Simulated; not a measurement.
Structure: antiperovskite Ca₃PbO, at its r2SCAN minimum. The symmetry is Pm-3m (No. 221, cubic); conventional cell a = 4.837 Å, 22.64 Å³ an atom. Around Pb lie 12 Ca at 3.42 Å; around O lie 6 Ca at 2.42 Å; around Ca lie 2 O at 2.42 Å and 4 Pb at 3.42 Å.

```cif
data_structure
_symmetry_space_group_name_H-M 'Pm-3m'
_symmetry_Int_Tables_number 221
_cell_length_a 4.8373
_cell_length_b 4.8373
_cell_length_c 4.8373
_cell_angle_alpha 90.000
_cell_angle_beta 90.000
_cell_angle_gamma 90.000
_cell_volume 113.19
loop_
_atom_site_label
_atom_site_type_symbol
_atom_site_symmetry_multiplicity
_atom_site_Wyckoff_symbol
_atom_site_fract_x
_atom_site_fract_y
_atom_site_fract_z
_atom_site_occupancy
Pb1 Pb 1 a 0.00000 0.00000 0.00000 1
O1 O 1 b 0.50000 0.50000 0.50000 1
Ca1 Ca 3 c 0.50000 0.50000 0.00000 1
```

3 runs of the program on this cell differ in the functional (and in the settings that go with it). Levels are in eV from each run's valence top; v1 is the last filled band, c1 the first empty one.

Run A, mean stress +0.4 GPa (compression positive):
```tsv
point	v2	v1	c1	c2
Γ	0.00	0.00	0.44	0.44
X	-0.95	-0.95	1.59	1.95
M	-2.67	-1.07	1.93	2.73
R	-1.98	-1.98	1.56	1.56
```

Run B, mean stress -3.8 GPa (compression positive):
```tsv
point	v2	v1	c1	c2
Γ	-0.14	0.00	0.00	0.00
X	-1.00	-1.00	0.89	0.95
M	-2.42	-1.11	1.36	1.79
R	-1.73	-1.73	0.84	0.84
```

Run C, mean stress 0.0 GPa (compression positive):
```tsv
point	v2	v1	c1	c2
Γ	0.00	0.00	0.19	0.19
X	-0.95	-0.95	1.28	1.41
M	-2.48	-1.09	1.91	2.29
R	-1.83	-1.83	1.30	1.30
```

**Question.** Match the runs to LDA, r2SCAN, HSE06.

**Answer.** A is HSE06, B is LDA, C is r2SCAN. In order of the gap: LDA none (overlap 0.08), r2SCAN 0.19, HSE06 0.44 eV. The stress vanishes for r2SCAN, which relaxed the cell.

No spin polarisation. The prototype was imposed, so other structures may be more stable.

Spin-orbit coupling is left out; in compounds of Pb, Bi, Tl or Hg it can lower a gap by up to about 1 eV, split its edges or invert the bands.

The program warns that its thresholds are loose for a hybrid's stress.

Where bands overlap, v1 and c1 are numbered by the electron count and aren't everywhere filled or empty.

Gaps or overlaps of about a tenth of an eV are at the limit of these meshes: between the points read a gap can be smaller or closed.

The meshes of the hybrids are coarse, so their gaps aren't converged to the digits shown.

Timing: 6 timed runs behind this (inputs of 5 atoms) needed 1.3 to 37 s of wall time each (median 5 s), on 4 threads of Intel Xeon Platinum 8375C (Ice Lake). For example: LDA single point, 1.3 s; r2SCAN single point, 3.1 s; r2SCAN relaxation, 8.6 s; HSE06 single point, 37 s. Launch command: `dft run input.yaml --threads 4 --pin off --max-ram 7372MiB --backend cpu --events-out ev --progress --plain --runs-dir out`. The times give a sense of scale, and aren't a controlled comparison. The hosts were shared with other jobs. The program was a development build.
